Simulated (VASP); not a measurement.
# Results of a VASP single-point calculation on CaSe (strained zincblende)

POSCAR

```
Ca Se
 1.0000000000000000
    -0.2225753366000000    3.2048942523999999    3.2048942523999999
     3.2048942523999999   -0.2225753366000000    3.2048942523999999
     3.2048942523999999    3.2048942523999999   -0.2225753366000000
 Ca  Se
   1   1
Cartesian
 -0.0487400218221990 -0.0487400218221989 -0.0487400218221990
  1.5955433138721988  1.5955433138721988  1.5955433138721988
```

```
gap between bands v and c : 2.86 eV
least direct gap          : 2.86 eV
```

Band v is the last that the valence electrons fill when counted band by band, and c is the next. Levels in eV from the top of v:

```
point    v−1      v     c   c+1
    Γ  -0.36   0.00  2.86  5.08
    X  -0.38  -0.09  3.33  4.70
    K  -0.73  -0.07  3.56  4.71
    L  -0.17  -0.05  4.68  4.81
    W  -0.84  -0.29  3.55  4.70
```

Q: Which of these levels of theory gave these results?
A. LDA
B. PBE
C. PBE with spin–orbit coupling
D. PBE0
E. r²SCAN
F. PBEsol
G. HSE06

A: B.

The INCAR was:

```
GGA = PE
ISIF = 2
LASPH = .TRUE.
NSW = 0
IBRION = -1
SIGMA = 0.02
NBANDS = 15
PREC = Accurate
LWAVE = .FALSE.
EDIFF = 1E-7
NELM = 120
ISMEAR = -1
LREAL = .FALSE.
LCHARG = .FALSE.
ENCUT = 520
```

The PBE single point behind this (2 atoms in its input) took 62 s (wall time) on one MPI rank of Intel Xeon Platinum 8488C. Launch command: `mpirun -np 1 vasp_std`. The host was shared, so the time is rough.
